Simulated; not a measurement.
Level of theory: DFT PBE, scalar-relativistic, plane waves, PAW. All cells share a 420 eV cutoff and Γ-centred k meshes spaced about 0.3 Å⁻¹ or finer (0.25 for metals, 2π included). No spin polarisation.

This relaxed CdTe2Pb3 cell comes from a structure search over trial cells.

```
CELL_PARAMETERS angstrom
4.60835 0.00000 0.00000
0.00000 4.60835 0.00000
0.00000 0.00000 9.22902
ATOMIC_POSITIONS crystal
Cd 0.50000 0.50000 0.00000
Te 0.50000 0.00000 0.32267
Te 0.00000 0.50000 0.67733
Pb 0.00000 0.00000 0.00000
Pb 0.50000 0.00000 0.67502
Pb 0.00000 0.50000 0.32498
```

Wave vectors count in units of this cell's reciprocal vectors.

Q: Is it a true minimum?

A: No. The phonons on a 2×2×1 q mesh of the computed 6-atom cell go imaginary, to 26i cm⁻¹ at q = (0.00, 0.00, 0.00). (Phonon run: 8×8×4 k mesh, Gaussian smearing of 0.10 eV.) With atoms moved at random and symmetry off, it falls by 22 meV/atom into C2/m (No. 12). Conventional cell: a = 6.488 Å, b = 6.461 Å, c = 9.884 Å, β = 102.4°. Cd has 6 Pb at 3.23–3.24 Å; around Te lie 6 Pb at 3.20–3.32 Å; Pb on a site of symmetry 2/m has 4 Cd at 3.23–3.24 Å and 2 Te at 3.32 Å; Pb on a site of symmetry m has 5 Te at 3.20–3.29 Å and 1 Cd at 3.23 Å.

```cif
data_structure
_symmetry_space_group_name_H-M 'C2/m'
_symmetry_Int_Tables_number 12
_cell_length_a 6.4877
_cell_length_b 6.4612
_cell_length_c 9.8844
_cell_angle_alpha 90.000
_cell_angle_beta 102.415
_cell_angle_gamma 90.000
_cell_volume 404.65
loop_
_atom_site_label
_atom_site_type_symbol
_atom_site_symmetry_multiplicity
_atom_site_Wyckoff_symbol
_atom_site_fract_x
_atom_site_fract_y
_atom_site_fract_z
_atom_site_occupancy
Cd1 Cd 2 b 0.00000 0.50000 0.00000 1
Te1 Te 4 i 0.70459 0.50000 0.33831 1
Pb1 Pb 2 a 0.00000 0.00000 0.00000 1
Pb2 Pb 4 i 0.79162 0.50000 0.67195 1
```

These runs have no spin–orbit coupling, which can matter for Pb and Te. Phonons of metals hang on the k mesh and the smearing.

Wall-clock times, where recorded: PBE cell relaxation (2 runs, 6 atoms), 4.5 to 7.6 min each on 1 to 4 threads; PBE phonon run, 23 min on 3 threads. They ran on Arm Neoverse V1. Launch command of the longest: `dft run input.yaml --threads 3 --pin off --max-ram 7680MiB --backend cpu --events-out ev --progress --plain --runs-dir out`. Each time covers all that its run computed. The hosts were shared, so the times are rough. The program was a development build.
